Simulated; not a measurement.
**Energy ranking of Ca₃Zr₂N structures**

Theory: DFT PBE, scalar-relativistic, plane waves, PAW. All cells share a 420 eV cutoff and Γ-centred k meshes spaced at most about 0.3 Å⁻¹ (about 0.25 or finer for metals, 2π included). Spin is collinear in cells that carry moments; the others ran without spin or lost their moments.

The zero of energy is the elements' standard structures at the same level (N₂ as a molecule); no fitted shifts are applied.

These are static total energies at zero pressure. Only the structures computed here compete, so a lower one can exist. A magnetic state wasn't ruled out in cells without spin, among them P4/mmm at 23.2 Å³/atom, P6/mmm at 47.9 Å³/atom, P4/mmm at 31.4 Å³/atom. Another magnetic order may lie lower.

Invented guesses were relaxed alike, and ends that match in structure, energy and magnetic state were merged. ΔE counts from the first row. Coordination counts Ca or Zr atoms around N (for each partner element, those within 1.25 times its shortest distance or 1.15 times the sum of covalent radii, where it is the nearest in units of that sum or under 1.3; a plus sign parts groups by distance over the sum of covalent radii; the shortest distance is added where it exceeds 1.18 times the sum of covalent radii). The ends were matched against large subsets of the Crystallography Open Database and the Materials Project, so a missing match doesn't prove that a structure is unreported.

| # | reached from | type and space group | atoms | Å³/atom | coordination | ΔE (meV/atom) | gap on mesh (eV) | moments | in databases |
| --- | --- | --- | --- | --- | --- | --- | --- | --- | --- |
| 1 | Na3BrCl2 type (P-3m1) | P-3m1 (No. 164) | 6 | 25.0 | N 6 | 0 | 0.00 | parallel, 0.2 μB | no match |
| 2 | Li3Tl2Cd type (P4/mmm) | P4/mmm (No. 123) | 6 | 23.2 | N 8 | 176 | 0.00 | none | no match |
| 3 | Hf2GaSb3 type (P-4m2) | P-4m2 (No. 115) | 6 | 24.9 | N 4+4 | 399 | 0.00 | parallel, 0.2 μB | no match |
| 4 | random cell | P6/mmm (No. 191) | 6 | 47.9 | N 2 | 589 | 0.00 | none | no match |
| 5 | random cell | P4/mmm (No. 123) | 6 | 31.4 | N 2 | 1384 | 0.00 | none | no match |
| 6 | CeAl3Pd2 type (P6/mmm) | P6/mmm (No. 191) | 6 | 31.0 | N 6 from 3.5 Å | 1694 | 0.00 | opposed, 1.2 μB | no match |

The lowest: Space group P-3m1 (No. 164), trigonal, a = 3.365 Å, c = 15.271 Å. Ca on a site of symmetry -3m is surrounded by 6 Ca at 3.36 Å and 6 Zr at 3.51 Å; Ca on a site of symmetry 3m has 3 N at 2.34 Å, 9 Ca at 3.25–3.36 Å and 3 Zr at 3.93 Å; Zr has 6 Zr at 3.36 Å, 3 Ca at 3.51 Å and 3 Ca at 3.93 Å; N is surrounded by 6 Ca at 2.34 Å. Its energy over the elements is −0.03 eV/atom. A negative formation energy is needed for stability but isn't enough: competing phases decide. An observed structure of this formula, if there is one, may be missing.

```cif
data_structure
_symmetry_space_group_name_H-M 'P-3m1'
_symmetry_Int_Tables_number 164
_cell_length_a 3.3646
_cell_length_b 3.3646
_cell_length_c 15.2706
_cell_angle_alpha 90.000
_cell_angle_beta 90.000
_cell_angle_gamma 120.000
_cell_volume 149.72
loop_
_atom_site_label
_atom_site_type_symbol
_atom_site_symmetry_multiplicity
_atom_site_Wyckoff_symbol
_atom_site_fract_x
_atom_site_fract_y
_atom_site_fract_z
_atom_site_occupancy
Ca1 Ca 1 b 0.00000 0.00000 0.50000 1
Ca2 Ca 2 d 0.33333 0.66667 0.08537 1
Zr1 Zr 2 d 0.33333 0.66667 0.69124 1
N1 N 1 a 0.00000 0.00000 0.00000 1
```

The second: Space group P4/mmm (No. 123), tetragonal, a = 3.089 Å, c = 14.564 Å. Ca on a site of symmetry 4mm has 4 N at 2.55 Å, 1 Ca at 2.63 Å and 4 Ca at 3.09 Å; around Ca on a site of symmetry 4/mmm lie 4 Ca at 3.09 Å and 8 Zr at 3.52 Å; Zr is surrounded by 4 Zr at 3.09 Å and 4 Ca at 3.52 Å; around N lie 8 Ca at 2.55 Å and 4 N at 3.09 Å. Counting Ca or Zr atoms around N, the first has N 6 and the second has N 8. Cells relaxed within their symmetry can be saddle points.

```yaml
crystal:
  lattice:
    - [3.08879, 0.00000, 0.00000]
    - [0.00000, 3.08879, 0.00000]
    - [0.00000, 0.00000, 14.56382]
  atoms:
    - { symbol: Ca, position: [0.00000, 0.00000, 0.90984] }
    - { symbol: Ca, position: [0.00000, 0.00000, 0.09016] }
    - { symbol: Ca, position: [0.00000, 0.00000, 0.50000] }
    - { symbol: Zr, position: [0.50000, 0.50000, 0.31086] }
    - { symbol: Zr, position: [0.50000, 0.50000, 0.68914] }
    - { symbol: N, position: [0.50000, 0.50000, 0.00000] }
```

Some candidate types were left out of the draw beforehand, so a known form may be missing.
